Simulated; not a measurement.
# CdSe: levels of theory

Aim: for CdSe, compare levels of theory.

Computed with an electronic-structure code (DFT r2SCAN, scalar-relativistic, plane waves, PAW, and further levels as typed in the inputs, unless a step's input says otherwise).

### Step 1. Starting point

The structure is cubic, space group F-43m (No. 216). Conventional cell: a = 6.077 Å, b = 6.077 Å, c = 6.077 Å, α = 90.00°, β = 90.00°, γ = 90.00°. Cd (site symmetry -43m) is surrounded by 4 Se at 2.63 Å. Se (site symmetry -43m) has 4 Cd at 2.63 Å as nearest neighbours.

Coordinates:

```cif
data_structure
_symmetry_space_group_name_H-M 'P 1'
_symmetry_Int_Tables_number 1
_cell_length_a 4.2971
_cell_length_b 4.2971
_cell_length_c 4.2971
_cell_angle_alpha 60.000
_cell_angle_beta 60.000
_cell_angle_gamma 60.000
_cell_volume 56.11
loop_
_atom_site_label
_atom_site_type_symbol
_atom_site_fract_x
_atom_site_fract_y
_atom_site_fract_z
_atom_site_occupancy
Cd1 Cd 0.00000 0.00000 0.00000 1
Se1 Se 0.25000 0.25000 0.25000 1
```

### Step 2. Single point: CdSe, no spin

Input file input.yaml:

```yaml
crystal:
  lattice:
    - [0.0, 3.0385, 3.0385]
    - [3.0385, 0.0, 3.0385]
    - [3.0385, 3.0385, 0.0]
  atoms:
    - { symbol: Cd, position: [0.0, 0.0, 0.0] }
    - { symbol: Se, position: [0.25, 0.25, 0.25] }
scf:
  occupations: { method: gaussian, width: 0.01 }
  n_extra_bands: 12
output:
  eigenvalues: true
  eigenstates: { kpoints: [[0, 0, 0]], e_range: [-2, 3] }
  write_density: true
  write_potential: true
  elf: true
  volumetric_format: npy
hamiltonian:
  xc: r2scan
kpoints:
  mp_grid: { grid: [6, 6, 6] }
```

The run is started by

```sh
$ dft run input.yaml --threads 4 --pin off --max-ram 16384MiB --backend cpu --events-out ev --progress --plain --runs-dir out
```

Log:

```text
Warning: RAYON_NUM_THREADS=4 ignored (pool sized by the plan → 4); use --threads N
scf.n_extra_bands = 12 over 18 filled bands (N_el = 36.0): the run solves 30 bands
Engine: dft, x86_64-unknown-linux-gnu
Pseudopotentials: kind: paw
Pseudopotential: Cd, paw, valence charge 20, recommended cutoff 500 eV (meta_gga), Cd.paw
Pseudopotential: Se, paw, valence charge 16, recommended cutoff 500 eV (meta_gga), Se.paw
Functional definition: r2SCAN
  parameter k0 = 0.174
  parameter k1 = 0.065
  parameter a1 = 4.9479
  exchange = r2scan_x(k0 = k0, k1 = k1, a1 = a1)
  correlation = r2scan_c
Crystal: 2 atoms, lattice volume = 56.106 Å³
Basis set: ecut = 500 eV, 1411 PW (Γ), exchange–correlation on 128×128×128 points (64 copies of the dense FFT grid, shifted against one another)
Bands: 30, of which v1, the nominal top of the filled ones, is band 18 counted from 1 (17 counted from 0)
Symmetry: 24 space group operations
Space group: F-43m (ITA 216), of the structure as read, at distance tolerance 3.8e-5 Å
k-points: 16 of 216 (time reversal used)
Non-local potential: Cd, projectors of the file, l = 0: 3, l = 1: 2, l = 2: 2, l = 3: 1
Non-local potential: Se, projectors of the file, l = 0: 2, l = 1: 2, l = 2: 3, l = 3: 1
PAW form: soft (Blöchl's): semilocal exchange-correlation on the pseudo side does not see the compensation charge
PAW frozen core: Cd, regenerated for the run's functional (the file was generated under x = pbe(κ = 0.804, μ = 0.2195149727645171), c = pbe(β = 0.06672455060314922))
PAW frozen core: Se, regenerated for the run's functional (the file was generated under x = pbe(κ = 0.804, μ = 0.2195149727645171), c = pbe(β = 0.06672455060314922))
PAW one-centre angular grid: Cd, 590 points (default); XC on 160 Gauss nodes
PAW one-centre angular grid: Se, 590 points (default); XC on 160 Gauss nodes
Initial density: superposition of atomic densities (neutral atoms: chi_scale 0, normalization atom), corrected by the library's trained network
Initial wavefunctions: pseudopotential atomic-orbital guess
Functional: x = r2scan, c = r2scan; τ floored in thin density (d = 2e-4 eV/Å³)
SCF iter   1: F=—  HF=-13747.816366 eV  |F-HF|=—  |Δ(HF+E_count)|=         —  Δρ=5.29e-3  dr2=9.75e-3  dr2_τ=1.54e-2  ethr=1.77e-3  ⟨swp⟩=5.4  Hψ=2151  notcnv=0  defer=16
preconditioner: auto → none  [insulator: Δε(μ)=1.106 eV  Ē_g=18.597 eV  σ=0.010 eV  W_gap=1.00  n_scr=14 (ndim 8)  ℏωp=21.0 eV  f_vac=0.201  D(μ)=0.00/eV (n_scr^D=0)  ε∞_Penn≈2.3]
SCF iter   2: F=—  HF=-13747.824913 eV  |F-HF|=—  |Δ(HF+E_count)|=   8.55e-3  Δρ=2.50e-3  dr2=1.31e-3  dr2_τ=4.34e-4  ethr=2.71e-5  ⟨swp⟩=3.1  Hψ=1034  notcnv=0  defer=106
SCF iter   3: F=—  HF=-13747.825716 eV  |F-HF|=—  |Δ(HF+E_count)|=   8.03e-4  Δρ=8.89e-4  dr2=2.25e-4  dr2_τ=2.69e-5  ethr=3.63e-6  ⟨swp⟩=2.2  Hψ=565  notcnv=0  defer=106
SCF iter   4: F=—  HF=-13747.825811 eV  |F-HF|=—  |Δ(HF+E_count)|=   9.48e-5  Δρ=9.85e-5  dr2=4.92e-6  dr2_τ=2.84e-7  ethr=6.25e-7  ⟨swp⟩=2.4  Hψ=658  notcnv=0  defer=106
SCF iter   5: F=—  HF=-13747.825825 eV  |F-HF|=—  |Δ(HF+E_count)|=   1.35e-5  Δρ=3.33e-5  dr2=2.76e-7  dr2_τ=1.57e-8  ethr=1.37e-8  ⟨swp⟩=2.3  Hψ=652  notcnv=0  defer=106
SCF iter   6: F=-13747.825825 eV  HF=-13747.825825 eV  |F-HF|=4.09e-9  |Δ(HF+E_count)|=   2.36e-7  Δρ=7.53e-6  dr2=2.74e-8  dr2_τ=2.72e-9  ethr=2.78e-10  ⟨swp⟩=8.1  Hψ=2063  notcnv=0
SCF 1 converged in 6 iterations: F = -13747.825825 eV  dr2 = 2.74e-8
NSCF: frozen V_eff on 1 k-points
SCF converged after 6 iterations
Free energy (F): -13747.825825 eV
Harris-Foulkes:  -13747.825825 eV  (|F-HF|=4.09e-9)
Internal energy: -13747.825825 eV  (E = F + TS)
E sigma→0 (E₀):  -13747.825825 eV
Fermi energy:    7.769429 eV
--- Per-component energies (eV) ---
  E_band       = -926.703270
  E_kinetic    = 624.809468
  E_local      = -6373.001752  (includes V_loc(G=0)·N_el)
  E_nonlocal   = -560.791779
  E_hartree    = 3033.103636
  E_xc         = -266.925418
  E_vxc        = -352.061712  (∫ρ·V_xc dr)
  E_paw        = -6031.237647  (= ΣΔE_a)
  E_vpaw       = -354.384492  (= ΣTr[D̂ρ^β])
  E_aug_tail   = -0.000203  (compensation charges beyond the density's cutoff)
  E_vtau       = 22.531463  (kinetic-family band-sum trace: ∫τ·v_τ [+ j·A + Jᵃ·Aᵃ] dr)
  E_ewald      = -4171.452588
  E_core_change = -2.329541  (= ΣΔE_core)
  E_smearing   = -0.000000  (= −TS)
  E_closure    = 0.000000  (closes the sum)
  Σ components = -13747.825825   (vs F -13747.825825, Δ=0.00e0)
--- Band table (eV; the first three rows and the last of 16) ---
  k-point 0: bands = ["-97.1933", "-57.3536", "-57.3536", "-57.3536", "-40.1358", "-40.1358", "-40.1358", "-40.1311", "-40.1311", "-5.8005", "-0.9901", "-0.9901", "-0.9901", "-0.5919", "-0.5919", "7.2194", "7.2194", "7.2194", "8.3194", "13.7091", "13.7091", "13.7091", "17.5628", "18.9182", "18.9182", "19.8677", "19.8677", "19.8677", "21.8128", "31.7376"]
  k-point 1: bands = ["-97.1933", "-57.3537", "-57.3536", "-57.3536", "-40.1358", "-40.1358", "-40.1358", "-40.1311", "-40.1311", "-5.7058", "-0.9599", "-0.9599", "-0.8946", "-0.5926", "-0.5926", "5.5851", "7.0081", "7.0081", "9.5665", "13.4095", "14.0385", "14.0385", "17.8703", "17.8703", "18.2427", "19.7540", "21.9744", "21.9744", "24.0467", "27.9010"]
  k-point 2: bands = ["-97.1933", "-57.3538", "-57.3536", "-57.3536", "-40.1359", "-40.1358", "-40.1358", "-40.1311", "-40.1311", "-5.5136", "-0.9088", "-0.9088", "-0.5815", "-0.5815", "-0.5740", "3.6938", "6.6316", "6.6316", "10.1125", "14.2279", "14.2516", "14.2516", "17.5208", "18.3462", "18.3462", "22.5867", "24.1947", "24.1947", "24.4447", "25.3413"]
  k-point 15: bands = ["-97.1933", "-57.3539", "-57.3538", "-57.3537", "-40.1359", "-40.1358", "-40.1358", "-40.1311", "-40.1310", "-5.2968", "-0.7895", "-0.7692", "-0.6581", "-0.5633", "-0.1129", "3.2080", "5.0348", "5.0603", "11.9240", "12.3241", "15.3823", "15.7526", "18.4659", "20.6817", "20.8180", "21.0429", "23.7632", "24.4170", "26.2374", "26.3943"]
```

Wall time 2.3 s (4 threads of Intel Xeon Platinum 8488C (Sapphire Rapids), shared host); peak memory 0.58 GiB.

Axes a, b and c in the maps are those of this run's conventional cell (a, b, c = 6.077, 6.077, 6.077 Å).

Density in a lattice plane of the grid's cell (edges 6.08 and 6.08 Å, at 0.000 of the third edge), which holds Cd.

Values in e/Å³, 12 rows by 12 columns:
```
 9.37  3.32  0.33  0.09  0.04  0.02  0.01  0.02  0.04  0.09  0.33  3.33
 0.58  0.33  0.16  0.11  0.07  0.04  0.03  0.04  0.07  0.11  0.16  0.33
 0.08  0.09  0.11  0.12  0.11  0.09  0.08  0.09  0.11  0.12  0.11  0.09
 0.03  0.04  0.07  0.11  0.16  0.33  0.58  0.33  0.16  0.11  0.07  0.04
 0.01  0.02  0.04  0.09  0.33  3.32  9.37  3.33  0.33  0.09  0.04  0.02
 0.01  0.01  0.03  0.08  0.58  9.37 26.50  9.37  0.58  0.08  0.03  0.01
 0.01  0.02  0.04  0.09  0.33  3.33  9.37  3.32  0.33  0.09  0.04  0.02
 0.03  0.04  0.07  0.11  0.16  0.33  0.58  0.33  0.16  0.11  0.07  0.04
 0.08  0.09  0.11  0.12  0.11  0.09  0.08  0.09  0.11  0.12  0.11  0.09
 0.58  0.33  0.16  0.11  0.07  0.04  0.03  0.04  0.07  0.11  0.16  0.33
 9.37  3.33  0.33  0.09  0.04  0.02  0.01  0.02  0.04  0.09  0.33  3.32
26.50  9.37  0.58  0.08  0.03  0.01  0.01  0.01  0.03  0.08  0.58  9.37
```
Columns run along the first of these edges and rows up along the second, over one cell in 12 and 12 even steps from the bottom left corner. Atoms in the plane (fractional): Cd at (0.00, 0.00), Cd at (0.50, 0.50).

ELF in the same plane.

Ten even steps from ' ' (0.01) to '@' (0.92):
```
%%##++--::....                      ....::--++##
++++==::..........              ..........::==++
--::::....::----::..          ..::----::....::::
........--==++====::..      ..::====++==--......
......::==++++++==::..........::==++++++==::....
    ..::====++==--..............--==++====::..  
      ..::----::....::::--::::....::----::..    
        ..........::==++++++==::..........      
            ....::--++##%%##++--::....          
            ....::==**%%@@%%**==::....          
            ....::--++##%%##++--::....          
        ..........::==++++++==::..........      
      ..::----::....::::--::::....::----::..    
    ..::====++==--..............--==++====::..  
......::==++++++==::..........::==++++++==::....
........--==++====::..      ..::====++==--......
--::::....::----::..          ..::----::....::::
++++==::..........              ..........::==++
%%##++--::....                      ....::--++##
@@%%**==::....                      ....::==**%%
```
Columns run along the first of these edges and rows up along the second, over one cell in 24 and 20 even steps from the bottom left corner. Atoms in the plane (fractional): Cd at (0.00, 0.00), Cd at (0.50, 0.50).

Both are smooth fields of the valence electrons: close to the nuclei they are not physical.

The highest ELF values outside the cores: 0.82 in the shell around Se, 0.9 Å from Se.

### Step 3. Single point: r2SCAN with spin-orbit coupling

Edit input.yaml of step 2 so:

```diff
@@ -14,9 +14,9 @@
   eigenstates: { kpoints: [[0, 0, 0]], e_range: [-2, 3] }
-  write_density: true
-  write_potential: true
-  elf: true
-  volumetric_format: npy
 hamiltonian:
   xc: r2scan
+  pseudopotentials: { kind: paw_fr }
 kpoints:
   mp_grid: { grid: [6, 6, 6] }
+magnetization:
+  noncollinear: true
+  spin_orbit: true
```

The run is started by

```sh
$ dft run input.yaml --threads 4 --pin off --max-ram 16384MiB --backend cpu --events-out ev --progress --plain --runs-dir out
```

Log, shortened:

```text
Warning: RAYON_NUM_THREADS=4 ignored (pool sized by the plan → 4); use --threads N
scf.n_extra_bands = 12 over 36 filled bands (N_el = 36.0): the run solves 48 bands
[...]
Pseudopotentials: kind: paw_fr
Pseudopotential: Cd, paw_fr, valence charge 20, recommended cutoff 500 eV (meta_gga), Cd.paw#standard-fr
Pseudopotential: Se, paw_fr, valence charge 16, recommended cutoff 500 eV (meta_gga), Se.paw#standard-fr
[... 1 set-up line as earlier in the session ...]
[...]
non-collinear run that drives no moment, with spin-orbit: no starting moment large enough to seed its density (crystal.atoms[].spin), no starting occupations that ask for one, no magnetisation constraint and no magnetic field, so the semilocal B_xc is pinned to zero
Crystal: 2 atoms, lattice volume = 56.106 Å³
Basis set: ecut = 500 eV, 1411 PW (Γ), exchange–correlation on 128×128×128 points (64 copies of the dense FFT grid, shifted against one another)
[...]
Projection manifold: j_resolved (fully-relativistic pseudo-atomic orbitals)
[...]
SCF iter   1: F=—  HF=-13736.875528 eV  |F-HF|=—  |Δ(HF+E_count)|=         —  Δρ=5.24e-2  dr2=1.39e0  dr2_τ=1.29e-3  dr2_m=0.00e0 (ungated)  ethr=3.10e-3  |M|=0.00e0 ∫|m|=0.00e0 μB  |m|>n=0.0e0 m-floor=0.0e0 τ_xc=0.0e0  β_m=0.30  ⟨swp⟩=8.1  Hψ=3827  notcnv=0  defer=18
[...]
SCF iter   8: F=-13736.465436 eV  HF=-13736.465436 eV  |F-HF|=7.59e-10  |Δ(HF+E_count)|=   6.61e-8  Δρ=1.24e-6  dr2=5.72e-10  dr2_τ=2.14e-11  dr2_m=0.00e0 (ungated)  ethr=2.78e-10  |M|=0.00e0 ∫|m|=0.00e0 μB  |m|>n=0.0e0 m-floor=0.0e0 τ_xc=0.0e0  ⟨swp⟩=8.8  Hψ=2700  notcnv=0
[...]
NSCF: frozen V_eff on 1 k-points
SCF converged after 8 iterations
Magnetization: |M| = 0.0000 μB,  M = (+0.0000, +0.0000, +0.0000) μB
Absolute magnetization: 0.0000 μB (∫|m|)
  site 0: m = (+0.0000, +0.0000, +0.0000) μB, |m| = 0.0000 μB  (R = 1.09 Å)
  site 1: m = (+0.0000, +0.0000, +0.0000) μB, |m| = 0.0000 μB  (R = 1.09 Å)
Free energy (F): -13736.465436 eV
[...]
E sigma→0 (E₀):  -13736.465436 eV
Fermi energy:    7.829233 eV
[...]
--- Band table (eV; the first three rows and the last of 16) ---
[...]
```

Wall time 7.4 s (4 threads of Intel Xeon Platinum 8488C (Sapphire Rapids), shared host); peak memory 0.84 GiB.

### Step 4. Single point: HSE06, no spin

Edit input.yaml of step 3 so:

```diff
@@ -15,8 +15,4 @@
 hamiltonian:
-  xc: r2scan
-  pseudopotentials: { kind: paw_fr }
+  xc: hse06
 kpoints:
   mp_grid: { grid: [6, 6, 6] }
-magnetization:
-  noncollinear: true
-  spin_orbit: true
```

The run is started by

```sh
$ dft run input.yaml --threads 4 --pin off --max-ram 16384MiB --backend cpu --events-out ev --progress --plain --runs-dir out
```

Log, shortened:

```text
Warning: RAYON_NUM_THREADS=4 ignored (pool sized by the plan → 4); use --threads N
scf.n_extra_bands = 12 over 18 filled bands (N_el = 36.0): the run solves 30 bands
[...]
[... 1 set-up line as earlier in the session ...]
Pseudopotential: Cd, paw, valence charge 20, recommended cutoff 420 eV (normal), Cd.paw
Pseudopotential: Se, paw, valence charge 16, recommended cutoff 420 eV (normal), Se.paw
Functional definition: HSE06
[...]
Crystal: 2 atoms, lattice volume = 56.106 Å³
Basis set: ecut = 420 eV, 1067 PW (Γ)
Bands: 30, of which v1, the nominal top of the filled ones, is band 18 counted from 1 (17 counted from 0)
[... 2 set-up lines as earlier in the session ...]
k-points: 16 of 216 (time reversal used)
[...]
SCF iter   1: F=—  HF=-13724.761875 eV  |F-HF|=—  |Δ(HF+E_count)|=         —  Δρ=1.25e-3  dr2=1.29e-3  ethr=1.77e-3  ⟨swp⟩=10.5  Hψ=2340  notcnv=0
[...]
Frozen-core exchange: fock
[...]
SCF 2 stopped early in 7 iterations: F = -13730.125413 eV  dr2 = 7.27e-7
hybrid outer 1: dexx = +9.057e-3 eV, tail = 5.95e-5 eV
[...]
Frozen-core exchange: fock
[...]
SCF iter   2: F=-13730.125641 eV  HF=-13730.125641 eV  |F-HF|=2.20e-9  |Δ(HF+E_count)|=   1.76e-7  Δρ=1.38e-5  dr2=5.43e-8  ethr=6.92e-11  ⟨swp⟩=2.9  Hψ=2093  notcnv=0  defer=14
[...]
hybrid outer 2: dexx = +3.280e-7 eV, tail = 2.80e-7 eV, Δε = 2.75e-3 eV (about 3.01e-4 eV left of the loop's levels)
NSCF: frozen V_eff on 1 k-points
hybrid SCF converged: 2 outer / 9 inner (+3 warm-up), last move |dexx| = 3.28e-7 eV, tail = 2.80e-7 eV
Stability not checked: this state was not tested for a lower state beside it, because the functional holds exact exchange (a hybrid, or Hartree-Fock), whose exchange loop this test does not read (fock_operator; see scf.lower_state_search)
Free energy (F): -13730.125641 eV
Frozen-core exchange: fock
[...]
E sigma→0 (E₀):  -13730.125641 eV
Fermi energy:    7.714147 eV
[...]
--- Band table (eV; the first three rows and the last of 16) ---
[...]
```

Run time: 16 s. Hardware: 4 threads of Intel Xeon Platinum 8488C (Sapphire Rapids), shared host; peak memory 2.1 GiB.

### Step 5. Summary of results

```
step                            level  volume (Å³/atom)  pressure (GPa)  energy (eV)  gap on the mesh (eV)   time
   2                           r2SCAN             28.05             n/a   -13747.826                  1.10  2.3 s
   3  r2SCAN with spin-orbit coupling             28.05             n/a   -13736.465                  0.99  7.4 s
   4                            HSE06             28.05             n/a   -13730.126                  1.55   16 s
```

Totals of different systems or levels have different zeros; only balanced differences at one level mean anything.

In words: The gap on the mesh runs from 0.99 eV with r2SCAN with spin-orbit coupling to 1.55 eV with HSE06.
